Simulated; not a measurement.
Elements on the sites of an ideal rutile lattice, at a guessed lattice constant:

```
CELL_PARAMETERS angstrom
0.00000 -4.53281 2.94633
-4.53281 0.00000 2.94633
-4.53281 -4.53281 -2.94633
ATOMIC_POSITIONS crystal
O 0.23167 0.23167 0.46333
O 0.56500 0.56500 0.13000
O 0.89833 0.89833 0.79667
O 0.10167 0.10167 0.20333
O 0.43500 0.43500 0.87000
O 0.76833 0.76833 0.53667
O 0.63833 0.02833 0.16667
O 0.97167 0.36167 0.83333
O 0.30500 0.69500 0.50000
O 0.02833 0.63833 0.16667
O 0.36167 0.97167 0.83333
O 0.69500 0.30500 0.50000
Mo 0.33333 0.33333 0.66667
Mo 0.33333 0.33333 0.16667
Mo 0.00000 0.00000 0.50000
Sn 0.66667 0.66667 0.33333
Sn 0.00000 0.00000 0.00000
Sn 0.66667 0.66667 0.83333
```

Cell and atoms were relaxed without symmetry on coarser meshes and computed once more. The calculation used an electronic-structure code, DFT PBE, scalar-relativistic, plane waves, PAW.

Cutoff 420 eV; k points 6×6×5 on the computed 18-atom cell (Γ-centred); Gaussian smearing, width 0.10 eV; no spin polarisation.

The relaxation ran on 3×3×2 (shifted) and then 4×4×3 k points with a smearing of 0.1 eV, from sites shaken by 0.02 Å.

What does the relaxation give?

A volume of 11.99 Å³/atom and no gap on the mesh. It lies 1.67 eV/atom below the elements' standard states (static lattices, no corrections for gases). The atoms leave their sites by 0.15 Å (root mean square) and 0.25 Å at most, and the cell stretches by up to 1.5 % at fixed volume.

```
CELL_PARAMETERS angstrom
-0.03517 -4.82947 3.07062
-4.82951 -0.03517 3.07063
-4.87848 -4.87845 -3.09177
ATOMIC_POSITIONS crystal
O 0.24782 0.24816 0.48119
O 0.54588 0.54623 0.14133
O 0.90599 0.90633 0.77975
O 0.09257 0.09295 0.19012
O 0.42336 0.42373 0.87916
O 0.78318 0.78354 0.52514
O 0.61702 0.02828 0.16270
O 0.98026 0.36572 0.82851
O 0.29405 0.70905 0.51301
O 0.02793 0.61738 0.16271
O 0.36537 0.98062 0.82852
O 0.70870 0.29441 0.51302
Mo 0.34136 0.34172 0.67488
Mo 0.30800 0.30835 0.19271
Mo 0.02810 0.02845 0.47475
Sn 0.66411 0.66447 0.33826
Sn 0.99286 0.99322 0.98648
Sn 0.66727 0.66762 0.83024
```

Cost: 2 runs of about 12 core-minutes in all (earlier runs that led there not counted), on Arm Neoverse V1 (shared hosts).